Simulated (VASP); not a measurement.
From an unnamed-code input to VASP: CaS (distorted rocksalt)

Unnamed-code input

```yaml
crystal:
  lattice:
    - [-0.0862, 2.8431, 2.8103]
    - [2.7575, -0.0876, 2.8117]
    - [2.7165, 2.8034, -0.0466]
  atoms:
    - { symbol: Ca, position: [0.9897, 0.0103, 0.9715] }
    - { symbol: S, position: [0.48, 0.4727, 0.5138] }
kpoints:
  mp_grid: { grid: [6, 6, 6] }
hamiltonian:
  xc: pbe
scf:
  occupations: { method: fermi_dirac, width: 0.02 }
  n_extra_bands: 4
output:
  forces: true
  stress: true
  eigenvalues: true
```

Which VASP files do the same job?



INCAR

```
NSW = 0
ISMEAR = -1
ISIF = 2
LCHARG = .FALSE.
SIGMA = 0.02
ENCUT = 520
LREAL = .FALSE.
NBANDS = 15
GGA = PE
NELM = 120
LWAVE = .FALSE.
PREC = Accurate
LASPH = .TRUE.
IBRION = -1
EDIFF = 1E-7
```

KPOINTS

```
KPOINTS created by Atomic Simulation Environment
0
Gamma
6 6 6
0 0 0
```

POSCAR

```
Ca S
 1.0000000000000000
    -0.0862000000000000    2.8431000000000002    2.8102999999999998
     2.7574999999999998   -0.0876000000000000    2.8117000000000001
     2.7164999999999999    2.8033999999999999   -0.0466000000000000
 Ca  S
   1   1
Cartesian
  2.5821698600000000  5.5364168899999999  2.7650425200000002
  2.6578319499999998  2.7636664000000000  2.6540915099999998
```

VASP ran with the recommended PBE PAW datasets (16 valence electrons in the cell). Other inputs would serve too.

|  | unnamed code | VASP |
| --- | --- | --- |
| gap between bands v and c on the k mesh | 2.27 eV | 2.26 eV |
| least direct gap on the k mesh | 3.00 eV | 3.00 eV |
| pressure | 2.6 GPa | 2.7 GPa |
| largest force | 0.54 eV/Å | 0.55 eV/Å |

The two codes use different PAW datasets and cutoffs. VASP's cell holds 16 valence electrons and the unnamed code's 16. The unnamed code's stress includes a Pulay correction; VASP's doesn't.
